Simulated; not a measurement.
Relaxing antimony (omega (AlB2-type))

All numbers below come from DFT, BLYP, plane waves (420 eV) with PAW, scalar-relativistic. The PAW files were generated under PBE, with cores re-solved for the functional.

k-point mesh 7×7×10, Fermi-Dirac smearing 0.1 eV, no spin polarisation. Cell and atoms relax.

Starting structure:

```yaml
crystal:
  lattice:
    - [5.3555937617, 0.0, 0.0]
    - [-2.6777968808, 4.63808025, 0.0]
    - [0.0, 0.0, 3.2829789759]
  atoms:
    - { symbol: Sb, position: [0.0, 0.0, 0.0] }
    - { symbol: Sb, position: [0.3333333333, 0.6666666667, 0.5] }
    - { symbol: Sb, position: [0.6666666667, 0.3333333333, 0.5] }
hamiltonian:
  xc: blyp
  pseudopotentials:
    kind: paw
    paw:
      Sb: "pseudopotentials/Sb.paw"
basis:
  ecutwfc: 420
  fft_grid_basis: typed
kpoints:
  mp_grid: { grid: [7, 7, 10], shift: [0, 0, 0] }
magnetization:
  spin_polarized: false
scf:
  occupations: { method: fermi_dirac, width: 0.1 }
relax:
  max_steps: 60
  f_tol: 0.01
  cell: {}
```

Q: What cell does the relaxation end in?

A: P6/mmm with a = 5.634 Å, c = 3.329 Å (c/a = 0.591); 30.50 Å³ per atom against 27.18 at the start (12.2 %).

Q: How much energy does the relaxation gain?

A: 64.0 meV per atom.

Path of the relaxation (the plane waves are chosen anew near the end, which can shift the energy a little):

| step | E − E(final) (meV/atom) | V (Å³/atom) | P (GPa) | max force (eV/Å) |
| --- | --- | --- | --- | --- |
| 0 | 63.99 | 27.183 | 6.50 | 0.000 |
| 1 | 3.48 | 30.903 | -0.60 | 0.000 |
| 2 | 1.19 | 30.576 | -0.14 | 0.000 |
| 3 | 0.57 | 30.424 | 0.11 | 0.000 |
| 4 | 0.55 | 30.503 | 0.00 | 0.000 |
| 5 | 0.00 | 30.503 | -0.01 | 0.000 |

The BLYP relaxation behind this (3 atoms in its input) took 17 s (wall time) on 2 threads of Arm Neoverse V1. The host was shared, and the program was a development build.
